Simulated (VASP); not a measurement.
# BaZrO₃: response to an epitaxial strain

BaZrO₃, Pm-3m (no. 221), 5 atoms in the cell. PBE, relaxations at fixed in-plane lattice; PAW potentials Ba_sv, Zr_sv, O (PBE set).

## Input

INCAR.step1:
```
ALGO     = Normal         # electronic algorithm
EDIFF    = 1E-8           # SCF threshold, eV
EDIFFG   = -0.002         # ionic threshold
ENCUT    = 700            # plane-wave cutoff, eV
IBRION   = 2              # ionic algorithm
ISIF     = 3              # what is computed and relaxed
ISMEAR   = 0              # smearing method
KPAR     = 4            
LASPH    = True           # aspherical terms in the spheres
LCHARG   = False          # write CHGCAR
LREAL    = False          # projectors in reciprocal space
LWAVE    = False          # write WAVECAR
NELM     = 100            # most SCF steps
NSW      = 60             # ionic steps
POTIM    = 0.5            # step
PREC     = Accurate       # precision mode
SIGMA    = 0.05           # smearing width, eV
```

INCAR.step2, as INCAR.step1 but for:
```
- EDIFFG = -0.002
+ EDIFFG = -5E-4
+ LATTICE_CONSTRAINTS = .FALSE. .FALSE. .TRUE.
```

KPOINTS:
```
Automatic mesh
0
Gamma
  7 7 7
  0 0 0
```

POSCAR.step1:
```
BaZrO3
1.0
    4.1913400000      0.0000000000      0.0000000000
    0.0000000000      4.1913400000      0.0000000000
    0.0000000000      0.0000000000      4.1913400000
Ba Zr O
1 1 3
Direct
    0.0000000000      0.0000000000      0.0000000000
    0.5000000000      0.5000000000      0.5000000000
    0.5000000000      0.5000000000      0.0000000000
    0.5000000000      0.0000000000      0.5000000000
    0.0000000000      0.5000000000      0.5000000000
```

POSCAR.step2:
```
BaZrO3
1.0
    4.2342933694      0.0000000000      0.0000000000
    0.0000000000      4.2342933694      0.0000000000
    0.0000000000      0.0000000000      4.2342933694
Ba Zr O
1 1 3
Direct
    0.0000000000      0.0000000000      0.0000000000
    0.5000000000      0.5000000000      0.5000000000
    0.5000000000      0.5000000000      0.0000000000
    0.5000000000      0.0000000000      0.5000000000
    0.0000000000      0.5000000000      0.5000000000
```

POSCAR.step4:
```
BaZrO3
1.0
    4.1919504357      0.0000000000      0.0000000000
    0.0000000000      4.1919504357      0.0000000000
    0.0000000000      0.0000000000      4.2342933694
Ba Zr O
1 1 3
Direct
    0.0000000000      0.0000000000      0.0000000000
    0.5000000000      0.5000000000      0.5000000000
    0.5000000000      0.5000000000      0.0000000000
    0.5000000000      0.0000000000      0.5000000000
    0.0000000000      0.5000000000      0.5000000000
```

POSCAR.step6:
```
BaZrO3
1.0
    4.2131219025      0.0000000000      0.0000000000
    0.0000000000      4.2131219025      0.0000000000
    0.0000000000      0.0000000000      4.2342933694
Ba Zr O
1 1 3
Direct
    0.0000000000      0.0000000000      0.0000000000
    0.5000000000      0.5000000000      0.5000000000
    0.5000000000      0.5000000000      0.0000000000
    0.5000000000      0.0000000000      0.5000000000
    0.0000000000      0.5000000000      0.5000000000
```

POSCAR.step8:
```
BaZrO3
1.0
    4.2554648362      0.0000000000      0.0000000000
    0.0000000000      4.2554648362      0.0000000000
    0.0000000000      0.0000000000      4.2342933694
Ba Zr O
1 1 3
Direct
    0.0000000000      0.0000000000      0.0000000000
    0.5000000000      0.5000000000      0.5000000000
    0.5000000000      0.5000000000      0.0000000000
    0.5000000000      0.0000000000      0.5000000000
    0.0000000000      0.5000000000      0.5000000000
```

POSCAR.step10:
```
BaZrO3
1.0
    4.2766363031      0.0000000000      0.0000000000
    0.0000000000      4.2766363031      0.0000000000
    0.0000000000      0.0000000000      4.2342933694
Ba Zr O
1 1 3
Direct
    0.0000000000      0.0000000000      0.0000000000
    0.5000000000      0.5000000000      0.5000000000
    0.5000000000      0.5000000000      0.0000000000
    0.5000000000      0.0000000000      0.5000000000
    0.0000000000      0.5000000000      0.5000000000
```

Commands (each step's output is kept before the next begins):
```
cat potpaw_PBE.64/Ba_sv/POTCAR potpaw_PBE.64/Zr_sv/POTCAR potpaw_PBE.64/O/POTCAR > POTCAR
cp INCAR.step1 INCAR
cp POSCAR.step1 POSCAR
mpirun -np 4 vasp_std > vasp.out
# POSCAR: the relaxed cell with a and b scaled by 1
cp INCAR.step2 INCAR
cp POSCAR.step2 POSCAR
mpirun -np 4 vasp_std > vasp.out
cp CONTCAR POSCAR
mpirun -np 4 vasp_std > vasp.out
# POSCAR: the relaxed cell with a and b scaled by 0.99
cp POSCAR.step4 POSCAR
mpirun -np 4 vasp_std > vasp.out
cp CONTCAR POSCAR
mpirun -np 4 vasp_std > vasp.out
# POSCAR: the relaxed cell with a and b scaled by 0.995
cp POSCAR.step6 POSCAR
mpirun -np 4 vasp_std > vasp.out
cp CONTCAR POSCAR
mpirun -np 4 vasp_std > vasp.out
# POSCAR: the relaxed cell with a and b scaled by 1.005
cp POSCAR.step8 POSCAR
mpirun -np 4 vasp_std > vasp.out
cp CONTCAR POSCAR
mpirun -np 4 vasp_std > vasp.out
# POSCAR: the relaxed cell with a and b scaled by 1.01
cp POSCAR.step10 POSCAR
mpirun -np 4 vasp_std > vasp.out
cp CONTCAR POSCAR
mpirun -np 4 vasp_std > vasp.out
```

## Result

- d ln c / d ln a, c relaxed at each in-plane lattice: -0.55
- Biaxial modulus (GPa): 328

Cells held at set in-plane strains, c relaxed:

| In-plane strain (%) | c (Å) | In-plane stress (GPa, compression positive) | Energy (meV/atom) | Gap on the mesh (eV) |
|---|---|---|---|---|
| -1.0 | 4.2586 | 3.47 | 3.6 | 3.19 |
| -0.5 | 4.2462 | 1.70 | 1.0 | 3.18 |
| 0.0 | 4.2345 | 0.01 | 0.0 | 3.18 |
| 0.5 | 4.2230 | -1.58 | 0.6 | 3.14 |
| 1.0 | 4.2121 | -3.08 | 2.6 | 3.10 |

VASP 6.6.1 took 635 s on 4 cores (AMD EPYC 9R45 (Zen 5)), a shared host.
